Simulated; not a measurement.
## An added Mg started as a split pair with an O atom in rutile SiO2, 73 atoms, charge +2

All numbers come from an electronic-structure code (PAW, plane waves, no spin–orbit coupling) at the single k point (¼, ¼, ¼) without its symmetry partners. The atoms were relaxed with PBEsol in a fixed cell; other functionals are single points on those atoms unless said otherwise. The valence top and gap of the host come from its small cell on a dense mesh, with the band extrema sought between the mesh points, lined up by the mean potential, PBEsol gap 5.35 eV, HSE06 gap 7.50 eV. The charge correction uses an assumed dielectric constant of 11.

Cell: a = 8.389 Å, b = 8.389 Å, c = 8.036 Å, α = 90.00°, β = 90.00°, γ = 90.00°.

Nearest atoms after relaxation, from the placed atom (for vacancies from the middle of the vacant sites): O at 1.79 Å, O at 1.79 Å, O at 1.97 Å, O at 1.97 Å, O at 1.97 Å, O at 1.97 Å, Si at 2.38 Å, Si at 2.38 Å.

Chemical potentials μ are those of reference phases of the elements at zero temperature by the same functional (the usual solids, diamond for C, grey Sn, and the molecules H2, N2, O2, F2, Cl2, Br2 and S8).

```csv
functional,E(defect) − E(host) − Σ nμ + q·E_VBM (eV),monopole (eV),alignment (eV),formation energy at E_F = VBM (eV),moment (μB),"wall time, shared host"
PBEsol,-1.59,0.90,0.33,-0.36,0 (no spin),47 s on 7 threads of Neoverse-V2 (relaxation)
HSE06,-4.10,0.90,0.34,-2.86,0 (no spin),2.5 min on 7 threads of Neoverse-V2
```

HSE06 one-electron levels near the gap (the ten most localised at most), from the host's valence top, not corrected for the charge's images:

| level (eV) | spin | filling | atoms sharing it | element of the atom with most weight |
| --- | --- | --- | --- | --- |
| -0.20 | both | 2.00 | 42.6 | spread |

All elements are taken at their own reference at once; growth conditions shift these energies, within the limits that competing phases set.

One k point and a cell of this size can leave errors of several tenths of an eV in such numbers.
